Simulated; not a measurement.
The system is RbSi.

```
Rb Si
1.0
     4.01343    0.00000    0.00000
     0.00000    4.01343    0.00000
     0.00000    0.00000    4.01343
Rb Si
1 1
Direct
  0.00000 0.00000 0.00000
  0.50000 0.50000 0.50000
```

The cell was built by a generator and needn't be a form met in nature.

- Program: an electronic-structure code
- Task: single point
- Functional: PBE
- Potentials or basis: all-electron LAPW, scalar-relativistic
- Cutoff: 99 eV (chosen from the basis error)
- Basis error allowed: 0.001 eV/atom
- k mesh: 7 × 7 × 7
- Occupations: fermi-dirac, width 0.05 eV
- Spin: no spin polarisation

On this cell: pressure 0.9 GPa; largest force zero by symmetry; band gap on the k mesh none (metal or under the smearing width).

The same run follows on a disturbed copy (atoms moved at random, drawn with an rms of 0.05 Å):

```xyz
2
Lattice="4.0134 0.0000 0.0000 0.0000 4.0134 0.0000 0.0000 0.0000 4.0134" Properties=species:S:1:pos:R:3 pbc="T T T"
Rb    0.0424   -0.0440   -0.0255
Si    1.9678    1.9568    2.0235
```

Q: What changes?

A: The energy (extrapolated to zero smearing) moves by +4.3 meV/atom; pressure 1.0 GPa; largest force 0.189 eV/Å; band gap on the k mesh none (metal or under the smearing width).

Forces in eV/Å, atoms in the order of the input:
```
Rb  -0.167 -0.012  0.088
Si   0.167  0.012 -0.088
```

Of two timed runs behind this (PBE single point; inputs of 2 atoms), the shorter took 2.9 s of wall time and the longer 29 s, on one thread of Arm Neoverse V1. Launch command: `dft run input.yaml --threads 1 --pin off --max-ram 3072MiB --backend cpu --events-out ev --progress --plain --runs-dir out`. The hosts were shared, so the times are rough. The program was a development build.
